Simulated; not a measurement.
An input:

```yaml
crystal:
  lattice:
    - [4.3646624039, 0.0, 0.0]
    - [-2.182331202, 3.7799085207, 0.0]
    - [0.0, 0.0, 2.6755380536]
  atoms:
    - { symbol: Pd, position: [0.0, 0.0, 0.0] }
    - { symbol: Pd, position: [0.3333333333, 0.6666666667, 0.5] }
    - { symbol: Pd, position: [0.6666666667, 0.3333333333, 0.5] }
hamiltonian:
  xc: pbe
  pseudopotentials:
    kind: paw
    paw:
      Pd: "pseudopotentials/Pd.paw"
basis:
  ecutwfc: 420
  fft_grid_basis: typed
kpoints:
  mp_grid: { grid: [8, 8, 12], shift: [0, 0, 0] }
magnetization:
  spin_polarized: false
scf:
  occupations: { method: fermi_dirac, width: 0.1 }
relax:
  max_steps: 60
  f_tol: 0.01
  cell: {}
```

Output

```
Engine: dft, x86_64-unknown-linux-gnu
Pseudopotentials: kind: paw
Pseudopotential: Pd, paw, valence charge 18, recommended cutoff 420 eV (normal) 
Functional definition: PBE
  parameter kappa = 0.804
  parameter beta = 0.06672455060314922
  exchange = pbe_x(kappa = kappa, mu = beta*pi^2/3)
  correlation = pbe_c(beta = beta)
Crystal: 3 atoms, lattice volume = 44.141 Å³
Basis set: ecut = 420 eV, 903 PW (Γ), exchange–correlation on 60×60×36 points (8 copies of the dense FFT grid, shifted against one another)
Bands: 33, of which v1, the nominal top of the filled ones, is band 27 counted from 1 (26 counted from 0)
Symmetry: 24 space group operations
Space group: P6/mmm (ITA 191), of the structure as read, at distance tolerance 3.5e-5 Å
k-points: 70 of 768
Non-local potential: Pd, projectors of the file, l = 0: 2, l = 1: 2, l = 2: 2, l = 3: 1
PAW form: soft (Blöchl's): semilocal exchange-correlation on the pseudo side does not see the compensation charge
PAW one-centre angular grid: Pd, 590 points (default); XC on 64 Gauss nodes
Initial density: superposition of atomic densities (neutral atoms: chi_scale 0, normalization atom), corrected by the library's trained network
Initial wavefunctions: pseudopotential atomic-orbital guess
Functional: x = pbe(κ = 0.804, μ = 0.2195149727645171), c = pbe(β = 0.06672455060314922)
SCF iter   1: F=—  HF=-20918.203340 eV  |F-HF|=—  |Δ(HF+E_count)|=         —  Δρ=9.36e-3  dr2=4.79e-2  ethr=1.77e-3  ⟨swp⟩=5.2  Hψ=9059  notcnv=0  defer=19
SCF iter   2: F=—  HF=-20918.201331 eV  |F-HF|=—  |Δ(HF+E_count)|=   2.01e-3  Δρ=5.94e-3  dr2=2.72e-2  ethr=8.87e-5  ⟨swp⟩=1.0  Hψ=2870  notcnv=0  defer=21
SCF iter   3: F=—  HF=-20918.199155 eV  |F-HF|=—  |Δ(HF+E_count)|=   2.18e-3  Δρ=1.34e-3  dr2=5.48e-4  ethr=5.04e-5  ⟨swp⟩=1.0  Hψ=2266  notcnv=0  defer=21
SCF iter   4: F=—  HF=-20918.199016 eV  |F-HF|=—  |Δ(HF+E_count)|=   1.39e-4  Δρ=5.14e-4  dr2=1.14e-4  ethr=1.01e-6  ⟨swp⟩=2.5  Hψ=4057  notcnv=0  defer=21
SCF iter   5: F=—  HF=-20918.199005 eV  |F-HF|=—  |Δ(HF+E_count)|=   1.09e-5  Δρ=9.42e-5  dr2=1.33e-6  ethr=2.11e-7  ⟨swp⟩=1.1  Hψ=2349  notcnv=0  defer=21
SCF iter   6: F=—  HF=-20918.198946 eV  |F-HF|=—  |Δ(HF+E_count)|=   5.99e-5  Δρ=1.53e-5  dr2=7.07e-8  ethr=1.85e-10  ⟨swp⟩=4.0  Hψ=7565  notcnv=0
SCF iter   7: F=-20918.198946 eV  HF=-20918.198946 eV  |F-HF|=2.36e-10  |Δ(HF+E_count)|=   8.95e-9  Δρ=2.02e-6  dr2=1.09e-9  ethr=1.31e-10  ⟨swp⟩=2.0  Hψ=7624  notcnv=0
SCF 1 converged in 7 iterations: F = -20918.198946 eV  dr2 = 1.09e-9
relax step   1: F+E_penalty+E_count = -20918.19894555 eV  Δ(F+E_penalty+E_count) = +0.000e0 eV  max|allowed force component| = 1.172e-16 eV/Å  Δτ_max = 0.0000 Å  P = +12.490 GPa  Ω = 44.141 Å³  (7 SCF iters, dr2 threshold 1.00e-7 eV, accepted)
...
SCF iter   2: F=—  HF=-20918.328943 eV  |F-HF|=—  |Δ(HF+E_count)|=   8.48e-5  Δρ=1.92e-4  dr2=5.96e-7  ethr=4.38e-9  ⟨swp⟩=2.0  Hψ=3997  notcnv=0
SCF iter   3: F=—  HF=-20918.328993 eV  |F-HF|=—  |Δ(HF+E_count)|=   4.92e-5  Δρ=1.27e-5  dr2=4.07e-9  ethr=1.10e-9  ⟨swp⟩=2.9  Hψ=4250  notcnv=0
SCF iter   4: F=—  HF=-20918.328993 eV  |F-HF|=—  |Δ(HF+E_count)|=   1.85e-7  Δρ=1.08e-6  dr2=2.44e-10  ethr=7.54e-12  ⟨swp⟩=2.2  Hψ=3437  notcnv=0
iter 5 did not close the SCF: its close was put off for the readings that it lacked (scf_convergence_deferred on its scf_iter line)
SCF iter   5: F=-20918.328993 eV  HF=-20918.328993 eV  |F-HF|=3.64e-12  |Δ(HF+E_count)|=  1.67e-10  Δρ=1.95e-7  dr2=1.12e-11  ethr=1.00e-12  ⟨swp⟩=1.0  Hψ=2310  notcnv=0
SCF iter   6: F=-20918.328993 eV  HF=-20918.328993 eV  |F-HF|=3.64e-12  |Δ(HF+E_count)|=  7.28e-12  Δρ=5.42e-8  dr2=1.63e-12  ethr=1.00e-12  ⟨swp⟩=3.1  Hψ=8685  notcnv=0
SCF 6 converged in 6 iterations: F = -20918.328993 eV  dr2 = 1.63e-12
relax step   6: F+E_penalty+E_count = -20918.32899287 eV  Δ(F+E_penalty+E_count) = -9.850e-4 eV  max|allowed force component| = 4.626e-17 eV/Å  Δτ_max = 0.0000 Å  P = -0.031 GPa  Ω = 47.092 Å³  stress off target by 3.45e-2 GPa  SCF on the basis re-selected at this cell (its energy is not comparable with the rows above)  (6 SCF iters)
basis re-selected at this cell: Δ(F+E_penalty+E_count) = -9.850e-4 eV, ΔP = -0.032 GPa vs the last step (what re-selecting the basis moved, of the pressure what is left beyond the Pulay correction that the steps carried, after the strain that the cell walked since its last selection, with what the two solves' SCF thresholds leave and, on support functions, any second-order correction that the steps lacked; it is no measure of the basis error at this ecutwfc). The dense FFT grid was sized anew with the basis: this SCF ran on 32×32×18 points, the steps before it on 30×30×18, so part of this shift can come from that change (see relax.cell in the input reference). This SCF's stress stands 3.45e-2 GPa from its target on what of the cell is left free (relax.cell.stress_tol is 5.00e-2 GPa) and its largest allowed force component is 4.63e-17 eV/Å (relax.f_tol is 1.00e-2 eV/Å): within both
SCF converged after 6 iterations
Free energy (F): -20918.328993 eV
Harris-Foulkes:  -20918.328993 eV  (|F-HF|=3.64e-12)
Internal energy: -20918.148427 eV  (E = F + TS)
E sigma→0 (E₀):  -20918.238710 eV
Entropy (-TS):   -0.180566 eV (-60.189 meV/atom)
Fermi energy:    18.241453 eV
--- Per-component energies (eV) ---
  E_band       = -483.837504
  E_kinetic    = 1539.514570
  E_local      = -5533.635781  (includes V_loc(G=0)·N_el)
  E_nonlocal   = 652.254827
  E_hartree    = 2240.084870
  E_xc         = -504.943313
  E_vxc        = -633.377595  (∫ρ·V_xc dr)
  E_paw        = -11251.047935  (= ΣΔE_a)
  E_vpaw       = -988.763901  (= ΣTr[D̂ρ^β])
  E_aug_tail   = 0.000610  (compensation charges beyond the density's cutoff)
  E_ewald      = -8060.376275
  E_smearing   = -0.180566  (= −TS)
  E_closure    = 0.000000  (closes the sum)
  Σ components = -20918.328993   (vs F -20918.328993, Δ=0.00e0)
--- Forces (eV/Å), atoms counted from 1 ---
  atom   1  Pd     0.00000000     0.00000000     0.00000000
  atom   2  Pd     0.00000000     0.00000000    -0.00000000
  atom   3  Pd    -0.00000000    -0.00000000     0.00000000
  max |Σ_I F_I| component: 6.31e-30 eV/Å
--- Stress (GPa, compression-positive) ---
       -0.034455       0.000000      -0.000000
        0.000000      -0.034455      -0.000000
       -0.000000      -0.000000      -0.024722
  P = ⅓ Tr σ = -0.0312 GPa (-0.312 kbar)
--- Relaxed structure (5 steps of the walk, 5 accepted, 1 SCFs on fresh bases) ---
  F+E_penalty+E_count = -20918.32899287 eV   max|allowed force component| = 4.626e-17 eV/Å   (the final SCF, on the basis selected at the relaxed cell)
  cell:  # Å, volume = 47.0919 Å³
    - [4.504306018541022, 2.9791269577842375e-11, 2.29925352022214e-33]
    - [-2.2521530092963107, 3.90084343846077, -1.0809642788051805e-33]
    - [1.312239483221455e-33, 2.1870658053690922e-34, 2.680156692345474]
  atoms:
    - { symbol: Pd, position: [2.612724130339989e-34, 2.1229900292354956e-35, 3.999050130404509e-36] }
    - { symbol: Pd, position: [0.3333333333333333, 0.6666666666666666, 0.5000000000000001] }
    - { symbol: Pd, position: [0.6666666666666667, 0.3333333333333333, 0.5000000000000001] }
```

The PBE relaxation behind this (3 atoms in its input) took 59 s of wall time on one thread (processor not recorded). The program was a development build.
